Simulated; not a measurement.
A run of the program is set up as follows.

input.yaml

```yaml
crystal:
  lattice:
    - [0.0, 2.57696028, 2.57696028]
    - [2.57696028, 0.0, 2.57696028]
    - [2.57696028, 2.57696028, 0.0]
  atoms:
    - { symbol: Ga, position: [0.25, 0.25, 0.25] }
    - { symbol: F, position: [0.0, 0.0, 0.0] }
hamiltonian:
  xc: r2scan
  pseudopotentials: { kind: paw }
kpoints:
  mp_grid: { grid: [9, 9, 9] }
  band_path:
    path:
      - [[0.0, 0.0, 0.0], [0.5, 0.0, 0.5], [0.5, 0.25, 0.75], [0.375, 0.375, 0.75], [0.0, 0.0, 0.0], [0.5, 0.5, 0.5], [0.625, 0.25, 0.625], [0.5, 0.25, 0.75], [0.5, 0.5, 0.5], [0.375, 0.375, 0.75]]
      - [[0.625, 0.25, 0.625], [0.5, 0.0, 0.5]]
    npoints: 14
scf:
  occupations: { method: fermi_dirac, width: 0.05 }
  n_extra_bands: 6
output:
  forces: true
  stress: true
  eigenvalues: true
  fatbands: true
```

Potentials or basis: built-in PAW.

Launch:

```sh
$ dft run input.yaml --threads 2 --pin off --max-ram 5632MiB --backend cpu --events-out ev --progress --plain --runs-dir out
```

Task: Estimate the band gap along the path.

Result: 0.92 eV, direct.

Task: What does it give for the band gap on the k mesh?

Result: 1.15 eV, direct.

Task: What does it give for the pressure?

Result: 12.3 GPa.

Levels at the corners of the path, in eV from the valence-band top:
```tsv
point	band 6	band 7	band 8	band 9	band 10	band 11	band 12	band 13	band 14	band 15
Γ	-14.99	-5.97	-5.97	-5.97	-5.47	6.96	6.96	6.96	11.67	14.50
X	-14.96	-8.06	-6.63	-6.63	0.00	0.92	6.53	6.53	6.82	12.37
W	-14.91	-7.88	-6.88	-6.75	-0.01	2.26	4.29	5.14	10.28	14.47
K	-14.92	-7.94	-6.98	-6.49	-0.16	1.88	4.23	6.63	8.80	14.55
Γ	-14.99	-5.97	-5.97	-5.97	-5.47	6.96	6.96	6.96	11.67	14.50
L	-14.95	-8.27	-6.21	-6.21	-1.64	1.78	6.82	6.82	11.18	13.36
U	-14.92	-7.94	-6.98	-6.49	-0.16	1.88	4.23	6.63	8.80	14.55
W	-14.91	-7.88	-6.88	-6.75	-0.01	2.26	4.29	5.14	10.28	14.47
L	-14.95	-8.27	-6.21	-6.21	-1.64	1.78	6.82	6.82	11.18	13.36
K	-14.92	-7.94	-6.98	-6.49	-0.16	1.88	4.23	6.63	8.80	14.55
U	-14.92	-7.94	-6.98	-6.49	-0.16	1.88	4.23	6.63	8.80	14.55
X	-14.96	-8.06	-6.63	-6.63	0.00	0.92	6.53	6.53	6.82	12.37
```

Caveat: the k mesh misses the band edges, so the gap on the mesh is wider than the one along the path; the PAW data sets come from PBE, with cores solved anew for the run's functional, which leaves a small shift of forces and pressure. r2SCAN opens gaps a little over a GGA but as a rule still falls short of measured ones.

A run of the r2SCAN band structure behind this (2 atoms in its input) took 5.7 s on 2 threads of Arm Neoverse V2, with a peak memory of 0.38 GiB. The host was shared, and the program was a development build.
